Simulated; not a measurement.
Relaxation: AgRhO2

The input file (plane waves):

```yaml
crystal:
  lattice:
    - [3.012667, 0.0, 0.0]
    - [-1.506334, 2.609048, 0.0]
    - [0.0, -1.739362, 6.276813]
  atoms:
    - { symbol: Rh, position: [0.5, 0.0, 0.5] }
    - { symbol: Ag, position: [0.0, 0.0, 0.0] }
    - { symbol: O, position: [0.1155, 0.231, 0.3465] }
    - { symbol: O, position: [0.8845, 0.769, 0.6535] }
  symmetry: { tolerance: 0.0003 }
kpoints:
  mp_grid: { grid: [7, 7, 7], shift: [0, 0, 0] }
magnetization:
  spin_polarized: false
scf:
  occupations: { method: fermi_dirac }
  lower_state_search: "off"
hamiltonian:
  pseudopotentials: { kind: paw }
  xc: r2scan
basis:
  ecutwfc: 500
  fft_grid_basis: typed
relax:
  max_steps: 40
  cell: { p_target: 0.0 }
  f_tol: 0.03
output:
  forces: true
  stress: true
  eigenvalues: true
  bader: true
  populations: true
  elf: true
  write_potential: true
  volumetric_format: npy
  dos:
    e_range: [-12, 8]
    de: 0.05
    projected: { site_lists: { Ag: [Ag], O: [O], Rh: [Rh] } }
checkpoint:
  read: saved_state
```

Run with:

```bash
dft run input.yaml --threads 2 --pin off --max-ram 3584MiB --backend cpu --events-out ev --progress --plain --runs-dir out
```

Origin of the cell: a known structure type with other elements, at an estimated volume, so it need not be a known compound.

The smearing width isn't typed, so it takes its default of 0.1 eV.

The saved state is a converged single point of the same cell.

Output (shortened):

```
Warning: crystal.lattice misses the space group found at crystal.symmetry.tolerance 3.0e-4 in a digit that the deck types, which is why this is a warning: making the lattice exact moves one o […]
Pseudopotentials: kind: paw
Pseudopotential: Rh, paw, valence charge 17, recommended cutoff 500 eV (meta_gga), Rh.paw
Pseudopotential: Ag, paw, valence charge 19, recommended cutoff 500 eV (meta_gga), Ag.paw
Pseudopotential: O, paw, valence charge 6, recommended cutoff 500 eV (meta_gga), O.paw
Functional definition: r2SCAN
  exchange = r2scan_x(k0 = k0, k1 = k1, a1 = a1)
  correlation = r2scan_c
Crystal: 4 atoms, lattice volume = 49.337 Å³
Basis set: ecut = 500 eV, 1271 PW (Γ), exchange–correlation on 96×96×192 points (64 copies of the dense FFT grid, shifted against one another)
Bands: 29, of which v1, the nominal top of the filled ones, is band 24 counted from 1 (23 counted from 0)
[… 13 lines left out …]
Initial density: read from a saved state, or passed on in memory by an earlier SCF of this step, an earlier step, the calling program or the single point that the run made first
Functional: x = r2scan, c = r2scan; τ floored in thin density (d = 2e-4 eV/Å³)
SCF iter   1: F=-15153.901366 eV  HF=-15153.893045 eV  Δρ=3.63e-3  dr2=6.94e-4  dr2_τ=9.21e-3
SCF iter   2: F=-15153.901793 eV  HF=-15153.901515 eV  Δρ=1.90e-3  dr2=5.47e-4  dr2_τ=3.47e-4
SCF iter   3: F=-15153.901874 eV  HF=-15153.901923 eV  Δρ=1.29e-3  dr2=3.88e-4  dr2_τ=1.51e-4
SCF iter   4: F=-15153.902145 eV  HF=-15153.902115 eV  Δρ=3.65e-4  dr2=6.81e-6  dr2_τ=1.55e-5
SCF iter   5: F=-15153.902135 eV  HF=-15153.902136 eV  Δρ=9.48e-5  dr2=2.62e-6  dr2_τ=6.96e-7
SCF iter   6: F=-15153.902137 eV  HF=-15153.902137 eV  Δρ=3.36e-5  dr2=1.61e-7  dr2_τ=3.91e-8
SCF iter   7: F=-15153.902137 eV  HF=-15153.902137 eV  Δρ=1.87e-5  dr2=2.68e-8  dr2_τ=1.03e-8
relax step   1: F+E_penalty+E_count = -15153.902137 eV  Δ(F+E_penalty+E_count) = +0.000e0 eV  max|allowed force component| = 1.533e0 eV/Å  Δτ_max = 0.0000 Å  P = +9.900 GPa  Ω = 49.337 Å³  (7 […]
relax step   2: F+E_penalty+E_count = -15154.031113 eV  Δ(F+E_penalty+E_count) = -1.290e-1 eV  max|allowed force component| = 6.307e-1 eV/Å  Δτ_max = 0.0276 Å  P = +1.726 GPa  Ω = 50.858 Å³ […]
relax step   3: F+E_penalty+E_count = -15154.052985 eV  Δ(F+E_penalty+E_count) = -2.187e-2 eV  max|allowed force component| = 1.342e-1 eV/Å  Δτ_max = 0.0360 Å  P = +1.222 GPa  Ω = 50.564 Å³ […]
relax step   4: F+E_penalty+E_count = -15154.055519 eV  Δ(F+E_penalty+E_count) = -2.534e-3 eV  max|allowed force component| = 1.972e-3 eV/Å  Δτ_max = 0.0075 Å  P = +0.056 GPa  Ω = 50.948 Å³ […]
relax step   5: F+E_penalty+E_count = -15154.055625 eV  Δ(F+E_penalty+E_count) = -1.063e-4 eV  max|allowed force component| = 5.335e-3 eV/Å  Δτ_max = 0.0003 Å  P = +0.046 GPa  Ω = 50.960 Å³ […]
relax step   6: F+E_penalty+E_count = -15154.055644 eV  Δ(F+E_penalty+E_count) = -1.904e-5 eV  max|allowed force component| = 8.893e-4 eV/Å  Δτ_max = 0.0009 Å  P = -0.001 GPa  Ω = 50.990 Å³ […]
relax step   7: F+E_penalty+E_count = -15154.056727 eV  Δ(F+E_penalty+E_count) = -1.083e-3 eV  max|allowed force component| = 1.054e-3 eV/Å  Δτ_max = 0.0000 Å  P = -0.003 GPa  Ω = 50.990 Å³  stress off target by 7.15e-3 GPa […]
SCF 7 converged in 8 iterations: F = -15154.056727 eV  dr2 = 6.50e-12
basis re-selected at this cell: Δ(F+E_penalty+E_count) = -1.083e-3 eV, ΔP = -0.002 GPa vs the last step (what re-selecting the basis moved, of the pressure what is left beyond the Pulay corre […]
SCF converged after 8 iterations
Free energy (F): -15154.056727 eV
Harris-Foulkes:  -15154.056727 eV  (|F-HF|=1.46e-11)
Internal energy: -15154.055252 eV  (E = F + TS)
E sigma→0 (E₀):  -15154.055990 eV
Entropy (-TS):   -0.001475 eV (-0.369 meV/atom)
Fermi energy:    13.578725 eV
--- Per-component energies (eV) ---
  E_band       = -536.402219
  E_kinetic    = 1450.003929
  E_local      = -5252.351798  (includes V_loc(G=0)·N_el)
  E_nonlocal   = 534.722770
  E_hartree    = 2118.844937
  E_xc         = -539.033799
  E_vxc        = -782.516569  (∫ρ·V_xc dr)
  E_paw        = -7847.245854  (= ΣΔE_a)
  E_vpaw       = -776.445191  (= ΣTr[D̂ρ^β])
  E_aug_tail   = 0.002214  (compensation charges beyond the density's cutoff)
  E_vtau       = 52.492528  (kinetic-family band-sum trace: ∫τ·v_τ [+ j·A + Jᵃ·Aᵃ] dr)
  E_ewald      = -5618.054500
  E_core_change = -0.943152  (= ΣΔE_core)
  E_smearing   = -0.001475  (= −TS)
  Σ components = -15154.056727   (vs F -15154.056727, Δ=0.00e0)
--- Forces (eV/Å), atoms counted from 1 ---
  atom   1  Rh     0.000000    -0.000000     0.000000
  atom   2  Ag     0.000000    -0.000000     0.000000
  atom   3  O     -0.000000     0.000000     0.001054
  atom   4  O      0.000000    -0.000000    -0.001054
  max |Σ_I F_I| component: 9.25e-18 eV/Å
--- Stress (GPa, compression-positive) ---
       -0.001140       0.000000       0.000000
        0.000000      -0.001140      -0.000000
        0.000000      -0.000000      -0.007148
  P = ⅓ Tr σ = -0.0031 GPa (-0.031 kbar)
--- Relaxed structure (6 steps of the walk, 6 accepted, 1 SCFs on fresh bases) ---
  F+E_penalty+E_count = -15154.056727 eV   max|allowed force component| = 1.054e-3 eV/Å   (the final SCF, on the basis selected at the relaxed cell)
  cell:  # Å, volume = 50.9898 Å³
    - [3.074306, 2.945e-7, 8.163e-8]
    - [-1.537153, 2.662427, -7.477e-7]
    - [4.664e-9, -1.774950, 6.229572]
  atoms:
    - { symbol: Rh, position: [0.5, 1.665e-16, 0.500000] }
    - { symbol: Ag, position: [0.0, -1.842e-19, -2.763e-19] }
    - { symbol: O, position: [0.112580, 0.225159, 0.337739] }
    - { symbol: O, position: [0.887420, 0.774841, 0.662261] }
--- Löwdin populations: 4 sites ---
  site symbol       q [e]
     0     Rh     15.9090
     1     Ag     18.4672
     2      O      6.7366
     3      O      6.7366
  spilling = 0.003138 (of n_electrons = 48.000000)
--- Bader charges: 4 sites ---
  site symbol  charge [e]  shift [e]
     0     Rh      1.3805     0.0020
     1     Ag      0.5085     0.0001
     2      O     -0.9445     0.0010
     3      O     -0.9445     0.0010
  estimated error of the sums over rays = 3.5e-4 e
```

The starting structure.

Space group R-3m (No. 166); the run's cell has a = 3.013 Å, b = 3.013 Å, c = 6.513 Å, α = 103.37°, β = 90.00°, γ = 120.00°. Shortest distances: O–Rh 1.99 Å, Ag–O 2.17 Å, O–O 2.60 Å, Rh–Rh 3.01 Å, Ag–Ag 3.01 Å, Ag–Rh 3.59 Å.

After:

Space group R-3m (No. 166); the run's cell has a = 3.074 Å, b = 3.074 Å, c = 6.478 Å, α = 103.73°, β = 90.00°, γ = 120.00°. Shortest distances: O–Rh 2.04 Å, Ag–O 2.10 Å, O–O 2.69 Å, Rh–Rh 3.07 Å, Ag–Ag 3.07 Å, Ag–Rh 3.59 Å.

```yaml
Free_energy_lowered_by: 38.6 meV/atom
Volume_change: 3.35 %
Final_pressure: 0.00 GPa
Relaxation_steps_listed: 7
Formation_energy_elements_under_the_same_functional_gases_as_molecules_uncorrected: -0.717 eV/atom
```

Caveats: the relaxation held the start's symmetry, so the end may be a saddle point.

It ran for 42 s on 2 threads of Arm Neoverse V2 (shared host), peak memory 0.52 GiB, from a saved density.
